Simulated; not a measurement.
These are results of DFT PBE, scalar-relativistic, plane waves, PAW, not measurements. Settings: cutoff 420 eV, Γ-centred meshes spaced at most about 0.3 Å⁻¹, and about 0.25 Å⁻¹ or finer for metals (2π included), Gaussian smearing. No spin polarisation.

These are static total energies at zero pressure.

Question: Order these relaxed structures of Sc6As by energy, lowest first, with the energy over the lowest of them.
A.

```
Sc As
1.0
     5.97570    0.00000    0.00000
    -2.98785    5.17511    0.00000
     0.00000    0.00000    5.59015
Sc As
6 1
Direct
  0.36501 0.00000 0.25678
  0.00000 0.36501 0.25678
  0.63499 0.63499 0.25678
  0.00000 0.63499 0.74322
  0.63499 0.00000 0.74322
  0.36501 0.36501 0.74322
  0.00000 0.00000 0.00000
```

B.

```
Sc As
1.0
     5.96687    0.00000    0.00000
    -2.98344    5.16746    0.00000
     0.00000    0.00000    5.40572
Sc As
6 1
Direct
  0.33333 0.66667 0.00000
  0.66667 0.33333 0.00000
  0.50000 0.00000 0.50000
  0.00000 0.50000 0.50000
  0.50000 0.50000 0.50000
  0.00000 0.00000 0.00000
  0.00000 0.00000 0.50000
```

C.

```
Sc As
1.0
     8.54965    0.00000    0.00000
    -4.27482    7.40421    0.00000
     0.00000    0.00000    4.93701
Sc As
12 2
Direct
  0.11015 0.49392 0.75000
  0.88985 0.50608 0.25000
  0.38377 0.88985 0.75000
  0.61623 0.11015 0.25000
  0.49392 0.38377 0.25000
  0.50608 0.61623 0.75000
  0.24951 0.16989 0.75000
  0.16989 0.92038 0.25000
  0.07962 0.24951 0.25000
  0.83011 0.07962 0.75000
  0.75049 0.83011 0.25000
  0.92038 0.75049 0.75000
  0.66667 0.33333 0.75000
  0.33333 0.66667 0.25000
```

Answer: C (0 meV/atom), A (22 meV/atom), B (115 meV/atom). Forms: C P6_3/m; A P-31m; B P6/mmm. Counting Sc atoms around As (those within 1.25 times the shortest such distance or 1.15 times the sum of covalent radii; a plus sign parts nearer from farther groups): C has As 12; A has As 6; B has As 2+6. All come from invented guesses. The lowest form computed isn't among them: it has space group I4/mcm (No. 140), 23.4 Å³/atom and lies 28 meV/atom below the best shown.

The k mesh leaves some 4 meV/atom of noise in the energy of each metallic cell. Cells relaxed within their symmetry can be saddle points. Some types were kept out of the candidates beforehand, so the set may lack a known form.
